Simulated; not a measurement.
Theory: DFT PBE, scalar-relativistic, plane waves, PAW. Several structures of In2WSe3 were relaxed, and the powder pattern of one of them was computed from 10° to 70° in 2θ (λ = 1.5406 Å; lines under 1 % are left out).

Cu Kα1 powder pattern (kinematic, no thermal factors).
```csv
2θ (°),relative intensity
12.09,55
18.18,19
24.32,2
29.09,1
29.74,12
31.61,100
36.84,5
38.27,64
42.68,11
47.62,24
49.84,7
51.58,29
52.99,8
53.18,8
55.14,6
56.59,1
58.75,2
60.68,2
61.76,14
64.88,3
65.05,6
66.01,13
69.11,3
```

Question: Which structure gives it?
A. Space group P-3m1 (No. 164), trigonal, a = 3.541 Å, c = 14.626 Å. In is surrounded by 3 Se at 2.89 Å; W has 6 Se at 2.59 Å; Se on a site of symmetry -3m has 6 In at 2.89 Å and 6 Se at 3.54 Å; 1 more site not described.
B. Space group Pm (No. 6), monoclinic, a = 6.512 Å, b = 3.582 Å, c = 6.890 Å, β = 95.7°. In on its first site is surrounded by 2 Se at 2.65 Å, 1 W at 2.85 Å and 1 Se at 2.94 Å; W has 1 Se at 2.31 Å, 2 Se at 2.50 Å and 3 In at 2.85–2.92 Å; Se on its first site has 1 W at 2.31 Å and 1 In at 2.94 Å; 3 more sites not described.
C. Space group P-6m2 (No. 187), hexagonal, a = 3.480 Å, c = 15.471 Å. In has 3 Se at 2.88 Å; around W lie 6 Se at 2.58 Å; Se on a site of symmetry 3m is surrounded by 3 W at 2.58 Å; 1 more site not described.

Answer: A. Its strongest line, at 2θ = 31.61°, has d = λ/(2 sin θ) = 2.828 Å and is the (1 0 2) reflection of the conventional P-3m1 cell with a = 3.541 Å, c = 14.626 Å. The others have their strongest lines at 28.4° (B); 11.4° (C).

The cells needn't be stable.
